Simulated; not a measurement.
The cell is an ordered 6-atom cell of SnC2 on the diamond lattice (P-3m1); cell and atoms were relaxed with r2SCAN. The symmetry is P-3m1 (No. 164, trigonal); conventional cell a = 3.331 Å, c = 8.161 Å, 13.07 Å³ an atom. Around C lie 1 C at 1.51 Å and 3 Sn at 2.14 Å; around C lie 3 C at 1.98 Å and 1 Sn at 2.16 Å; around Sn lie 4 C at 2.14–2.16 Å.

The questions ask for values computed with a PAW code on this geometry. Note: simulated data, non-magnetic, for a generated structure that need not be the stable one.

Given (12×12×4 mesh): PBE gives no gap: the lowest nominally empty band dips 0.73 eV below the top of the last filled one (its bottom at k = (0, 1/4, 1/4), the top at Γ), so the cell is a metal or semimetal at this level.

Task: Estimate the gap with PBE+SOC on 12×12×4.

Result: With PBE+SOC the bands overlap by 0.67 eV (counted from 1, band 44 peaks at Γ and band 45 bottoms out at k = (0, 1/4, 1/4)): no gap.

Task: How does the gap change from PBE to r2SCAN (12×12×4)?

Result: r2SCAN gives no gap: the lowest nominally empty band dips 0.74 eV below the top of the last filled one (its bottom at k = (0, 1/6, -1/4), the top at Γ), so the cell is a metal or semimetal at this level.

Task: What do these levels agree on?

Result: No level opens a gap, but no hybrid is among them, and semilocal functionals can close a real gap.

Only the levels marked +SOC include spin-orbit coupling.

Coordinates of k points refer to the reciprocal vectors of the primitive cell of the runs.

Run times: 5 timed runs behind this (inputs of 6 atoms) took 3.5 to 29 s of wall time each (median 20 s), on 4 threads of Arm Neoverse V1. Of these: PBE band structure, 3.5 s; r2SCAN single point, 6.1 s; PBE relaxation, 26 s; r2SCAN relaxation, 29 s. Each time covers all that its run computed. The hosts were shared, so the times are rough. The program was a development build.
